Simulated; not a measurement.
ScAl2As3 polymorphs, one row open

The calculation used an electronic-structure code, DFT PBE, scalar-relativistic, plane waves, PAW. All cells share a 420 eV cutoff and Γ-centred k meshes spaced at most about 0.3 Å⁻¹ (about 0.25 or finer for metals, 2π included). No spin polarisation.

Temperature and zero-point effects are left out. Rows are sorted by volume; energies count from the lowest form computed. Coordination counts As atoms around Al and Sc (those within 1.25 times the shortest such distance or 1.15 times the sum of covalent radii; a plus sign parts nearer from farther groups; the shortest distance is added where it is long for a bond). The table shows 5 of 10 forms computed.

| row | form | source | atoms | coordination | V (Å³/atom) | gap on mesh (eV) | ΔE (meV/atom) |
| --- | --- | --- | --- | --- | --- | --- | --- |
| 1 | P-4m2 | invented | 6 | Sc 4+4, Al 5+2 | 19.0 | 0 | 231 |
| 2 | R-3m | invented | 6 | Sc 6, Al 9 from 3.1 Å | 20.2 | 0 | ? |
| 3 | P6/mmm | invented | 6 | Sc 12 from 3.6 Å, Al 6 | 20.5 | 0 | 762 |
| 4 | P3m1 | invented | 6 | Sc 3+3, Al 4 | 23.3 | 0.70 | 0 |
| 5 | Cmc2_1 | invented | 12 | Sc 4, Al 4 | 25.1 | 1.51 | 32 |

The cell of row 2:

```yaml
crystal:
  lattice:
    - [2.94018, 1.69751, 4.04608]
    - [-2.94018, 1.69751, 4.04608]
    - [0.00000, -3.39503, 4.04608]
  atoms:
    - { symbol: Sc, position: [0.50000, 0.50000, 0.50000] }
    - { symbol: Al, position: [0.87845, 0.87845, 0.87845] }
    - { symbol: Al, position: [0.12155, 0.12155, 0.12155] }
    - { symbol: As, position: [0.50000, 0.50000, 0.00000] }
    - { symbol: As, position: [0.00000, 0.50000, 0.50000] }
    - { symbol: As, position: [0.50000, 0.00000, 0.50000] }
```

**Question.** How far above the lowest form does the open row lie?

**Answer.** 0.52 eV/atom, which puts it above row 1 and below row 3. Counting As atoms around Al and Sc, row 2 has Sc 6, Al 9 from 3.1 Å and the lowest form (row 4) has Sc 3+3, Al 4.

An observed structure of this formula, if there is one, may be missing.

Kohn–Sham gaps at this level usually fall short of measured ones. Cells relaxed within their symmetry can be saddle points. Some types were kept out of the candidates beforehand, so the set may lack a known form.
